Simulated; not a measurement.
**From formation energies to a reaction energy: Al2In3As5**

All numbers below come from DFT PBE, scalar-relativistic, plane waves, PAW. Settings: cutoff 420 eV, Γ-centred meshes spaced at most about 0.3 Å⁻¹, and about 0.25 Å⁻¹ or finer for metals (2π included), Gaussian smearing. No spin polarisation.

Energies over the elements count from the elements' standard structures at the same level, with no fitted energy shifts.

These are static total energies at zero pressure. The k mesh leaves some 4 meV/atom of noise in the energy of each metallic cell. The reference form of As is held partly by dispersion forces, which this level lacks.

A trial structure of Al2In3As5 (reached from: Al and In ordered on zinc blende sites; relaxed: space group R3m (No. 160), a = 4.241 Å, c = 52.038 Å) has a formation energy of -0.314 eV/atom. At its composition the lowest mixture among the elements and 3 reference phases computed alike (others may be missing) consists of these:

| phase | source | ΔE_f (eV/atom) |
| --- | --- | --- |
| AlAs (F-43m) | COD | -0.487 |
| InAs (F-43m) | COD | -0.244 |

Task: Write the balanced decomposition and find its energy per atom, per formula unit and per mole of formula units.

Result: Balancing Al, In and As gives Al2In3As5 → 2 AlAs + 3 InAs. The left side holds 10 atoms, and the products take 4/10 (AlAs) and 6/10 (InAs) of them. The mixture therefore lies at 4/10 × (-0.487) + 6/10 × (-0.244) = -0.341 eV/atom. The reaction energy is -0.341 − (-0.314) = -0.027 eV/atom. Times 10 atoms that is -0.270 eV per Al2In3As5, and times 96.485 it is -26 kJ per mole of Al2In3As5. Decomposition is downhill, so the trial structure is unstable against this mixture. A margin this small is within the errors of the functional.
